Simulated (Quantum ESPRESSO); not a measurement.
Crystal: TiCl2.

```
Ti Cl
1.0
     3.36206   -2.06101    0.00000
     3.36206    2.06101    0.00000
    -0.00331    0.00000    4.74120
Ti Cl
1 2
Direct
  0.00000 0.00000 0.00000
  0.68790 0.68790 0.28890
  0.31210 0.31210 0.71110
```

The cell comes from a database or a generator and needn't be the stable form of this composition.

Base run:

```yaml
Program: Quantum ESPRESSO 7.5
Functional: LDA
Potentials_or_basis: SPMS 1.0 PBE
Cutoff: 952 eV
Density_cutoff: 3810 eV
k_mesh: 5 × 5 × 4
Occupations: gaussian, width 0.05 eV
Spin: collinear spin, ferromagnetic start
Starting_moments: "[2.0, 0.0, 0.0] μB"
Hubbard_terms: Ti d U = 5 eV
```

Its results: band gap on the k mesh 2.86 eV, indirect (least direct gap 3.72 eV); pressure -2.1 GPa; net moment 2.00 μB per cell; site moments Ti +1.56; Cl -0.01 μB; largest force 1.378 eV/Å.

**Question.** The run is repeated on the same cell with these changes: functional from LDA to PBEsol. What comes out?

**Answer.** Band gap on the k mesh 3.13 eV, indirect (least direct gap 3.86 eV); pressure 0.4 GPa; net moment 2.00 μB per cell; site moments Ti +1.58; Cl -0.02 μB; largest force 1.350 eV/Å.

PBEsol binds less tightly than LDA, so the same cell stands under more pressure.

Caveats: the potentials were made for another functional, which shifts forces and pressure; an odd mesh through Γ misses points on the zone boundary, where band edges often lie.

Wall-clock times with 3 atoms in the input: PBEsol+U single point, 99 s; LDA+U single point, 1.9 min. They ran on 2 MPI ranks of Arm Neoverse V1. Launch command of the longer: `OMP_NUM_THREADS=1 mpirun -n 2 pw.x -nk 2 -in pw.in > pw.out`. This isn't a like-for-like benchmark. The hosts were shared with other jobs.
